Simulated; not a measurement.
# Ge₃N₄ under strain: ⁷³Ge NMR of the central transition

Cell: a structure deposited in the COD, relaxed with PBE at fixed cell and then changed (z compressed by 3 %, ions relaxed).

```yaml
crystal:
  lattice:
    - [0.00000, 4.15455, 4.02991]
    - [4.15455, 0.00000, 4.02991]
    - [4.15455, 4.15455, 0.00000]
  atoms:
    - { symbol: Ge, position: [0.12500, 0.12500, 0.12500] }
    - { symbol: Ge, position: [0.62500, 0.12500, 0.12500] }
    - { symbol: Ge, position: [0.12500, 0.12500, 0.62500] }
    - { symbol: Ge, position: [0.12500, 0.62500, 0.12500] }
    - { symbol: Ge, position: [0.50000, 0.50000, 0.50000] }
    - { symbol: Ge, position: [0.75000, 0.75000, 0.75000] }
    - { symbol: N, position: [0.88103, 0.88103, 0.88686] }
    - { symbol: N, position: [0.89892, 0.36314, 0.36897] }
    - { symbol: N, position: [0.88103, 0.88103, 0.35108] }
    - { symbol: N, position: [0.36314, 0.89892, 0.36897] }
    - { symbol: N, position: [0.35108, 0.88686, 0.88103] }
    - { symbol: N, position: [0.36897, 0.36897, 0.36314] }
    - { symbol: N, position: [0.88686, 0.35108, 0.88103] }
    - { symbol: N, position: [0.36897, 0.36897, 0.89892] }
```

Atoms are numbered from 1 in the order listed; like atoms form one site, named after its first atom.

The numbers come from a DFT calculation (PBE, plane waves and PAW, scalar-relativistic, 420 eV cutoff, Γ-centred 6×6×6 k-points, Fermi–Dirac smearing 0.02 eV).

⁷³Ge has I = 9/2 and Q = -196.0 mb (Pyykkö 2018); at 11.7 T its Larmor frequency is ν₀ = 17.4 MHz. Only the quadrupole interaction is simulated: positions count from each site's isotropic chemical shift, and J coupling is left out, as are shift anisotropy and dipolar coupling, which fast spinning averages.

Problem. What does the ⁷³Ge spectrum (fast magic-angle spinning) show for each site?

Solution. 

```tsv
site	first shell	C_Q (MHz)	η	P_Q (MHz)	δ_QIS (ppm)	breadth (kHz)
Ge1	6 N at 1.97–2.00 Å	12.5	0.09	12.5	-717	27.5
Ge5	4 N at 1.90 Å	-5.99	0.00	5.99	-164	6.12
```

δ_QIS = −(ν_Q²/30ν₀²)[I(I+1) − 3/4](1 + η²/3) × 10⁶ ppm with ν_Q = 3|C_Q|/[2I(2I−1)]; it falls as 1/B₀² in ppm, and the breadth as 1/B₀ in kHz.

The broadest static pattern spans 70 kHz. The table holds for spinning faster than that; slower spinning leaves sidebands.

An axis of threefold or higher order runs through Ge5, so V_zz lies along it and η is zero.

At this changed cell the PBE pressure is 7 GPa.

The relaxation (4 steps) took 5.5 s of wall time (19 s of CPU time) and 0.8 GiB at its peak, on 4 threads of AMD EPYC 9R45 (Zen 5) (x86_64; 16 cores open to the job, memory cap 8.0 GiB, no GPU), a shared host with a load of 0.3 a core.
